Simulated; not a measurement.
Below is a relaxed structure of CdHg3Se4. The cell was found from a structure generator's guess, not taken from experiment.

The calculation used DFT PBE, scalar-relativistic, plane waves, PAW. Cutoff 420 eV, Γ-centred mesh, Gaussian smearing, no spin polarisation.

```yaml
crystal:
  lattice:
    - [4.42098, 0.00000, 0.00000]
    - [0.00000, 4.41643, 6.23479]
    - [0.00000, -4.41643, 6.23479]
  atoms:
    - { symbol: Cd, position: [0.50000, 0.49939, 0.49939] }
    - { symbol: Hg, position: [0.00000, 0.49965, 0.00029] }
    - { symbol: Hg, position: [0.00000, 0.00029, 0.49965] }
    - { symbol: Hg, position: [0.50000, 0.00042, 0.00042] }
    - { symbol: Se, position: [0.00000, 0.87524, 0.87524] }
    - { symbol: Se, position: [0.00000, 0.37646, 0.37646] }
    - { symbol: Se, position: [0.50000, 0.37581, 0.87274] }
    - { symbol: Se, position: [0.50000, 0.87274, 0.37581] }
```

Formation energies are uncorrected and refer to the elements' standard structures at the same level. The references include crystalline Hg.

(1) What space group does it have?

(2) What is its formation energy per atom?

(3) Is it a metal?

## Answers

(1) Amm2 (No. 38), with Cd and Hg ordered on zinc blende sites. Conventional cell: a = 4.421 Å, b = 8.833 Å, c = 12.470 Å. Cd has 4 Se at 2.69 Å; Hg on a site of symmetry m has 4 Se at 2.71 Å; Hg on a site of symmetry mm2 has 4 Se at 2.71 Å; Se on a site of symmetry mm2 is surrounded by 4 Hg at 2.71 Å; 2 more sites not described.

(2) −0.32 eV/atom. A negative formation energy is needed for stability but isn't enough: competing phases decide.

(3) There is no gap on the 8×6×6 mesh, but valence and conduction bands meet within 0.015 eV, so at this level it has a zero gap rather than a metal's Fermi surface.

The last run used an 8×6×6 mesh (in the run's order of axes) for its 8-atom cell and Gaussian smearing of 0.10 eV. Spin–orbit coupling, which can matter for Hg, is left out. The reference form of Se is held partly by dispersion forces, which this level lacks. A later test with randomly moved atoms came back to the same energy, though modes that don't fit the test's cell weren't probed.

Wall-clock times with 8 atoms in the input, where recorded: PBE single point, 6.9 s; PBE cell relaxation, 64 s. They ran on 4 threads of Intel Xeon Platinum 8488C (Sapphire Rapids). Launch command: `dft run input.yaml --threads 4 --pin off --max-ram 8192MiB --backend cpu --events-out ev --progress --plain --runs-dir out`. The times give a sense of scale, and aren't a controlled comparison. The hosts were shared with other jobs. The program was a development build.
